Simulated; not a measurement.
## MgS (Fm-3m) at 3 levels of theory

One geometry, relaxed with PBE; plane waves with PAW potentials, scalar-relativistic. No spin polarisation. Gaps are the least over mesh and band path; pressure is positive in compression, and isn't given for hybrids.

```xyz
2
Lattice="0.0000 2.6150 2.6150 2.6150 0.0000 2.6150 2.6150 2.6150 0.0000" Properties=species:S:1:pos:R:3 pbc="T T T"
Mg    0.0000    0.0000    0.0000
S     2.6150    2.6150    2.6150
```

```json
{"level": "PBE", "cutoff (eV)": "420", "k mesh": "8×8×8", "gap (eV)": "2.76", "pressure (GPa)": "0.0"}
```

Question: What comes out on the same cell with HSE06, LDA?

Answer:
```tsv
level	cutoff (eV)	k mesh	gap (eV)	pressure (GPa)
HSE06	420	6×6×6	3.77	-
LDA	420	8×8×8	2.53	-4.3
```

The cell was reached from a generator's guess, though it ends in a space group that the Crystallography Open Database lists for this formula.

Time and hardware: 4 of the runs behind this (inputs of 2 atoms) took 2.7 s to 1.7 min of wall time each, on one thread of Arm Neoverse V2. The hosts were shared, and the program was a development build.
